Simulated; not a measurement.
## Electric field gradients in MgBr2

```yaml
crystal:
  lattice:
    - [3.88385, 0.00000, 0.00000]
    - [-1.94192, 3.36351, 0.00000]
    - [0.00000, 0.00000, 7.27108]
  atoms:
    - { symbol: Mg, position: [0.00000, 0.00000, 0.00000] }
    - { symbol: Br, position: [0.33333, 0.66667, 0.20718] }
    - { symbol: Br, position: [0.66667, 0.33333, 0.79282] }
```

Atom numbers follow the list: Mg1, Br2, Br3.

The cell was built from the CdI2 type and relaxed in the same program, and has space group P-3m1; it needn't be a known or the stable phase.

All numbers are computed: DFT, PBE, all-electron PAW with datasets made for the crystal, scalar-relativistic; DFT, PBE, PAW with the program's default frozen-core files, scalar-relativistic.

For the crystal-made all-electron datasets (AE datasets): a Γ-centred 11×11×6 k mesh, Fermi–Dirac smearing of 0.05 eV, cutoff 160 eV (chosen by the program for this cell), no spin polarisation. PAW takes a cutoff of 420 eV at this cell. The runs share mesh, smearing and spin set-up.

Vzz is the principal value of largest size of the traceless field-gradient tensor, in 10²¹ V/m², and η = (Vxx − Vyy)/Vzz with |Vzz| ≥ |Vyy| ≥ |Vxx|.

Problem. Give the field gradient at each independent site.

Solution. 
```csv
site,site symmetry,"Vzz (η), AE datasets","Vzz (η), PAW"
Mg1,-3m.,0.17 (η = 0.00),0.17 (η = 0.00)
Br2,3m.,-3.80 (η = 0.00),-3.82 (η = 0.00)
```

Cost: of two timed runs behind this (inputs of 3 atoms), the shorter took 8.8 s of wall time and the longer 21 s, on one thread of Intel Xeon 6975P-C (Granite Rapids). Launch command: `dft run input.yaml --threads 1 --pin off --max-ram 3072MiB --backend cpu --events-out ev --progress --plain --runs-dir out`. The hosts were shared, and the program was a development build.
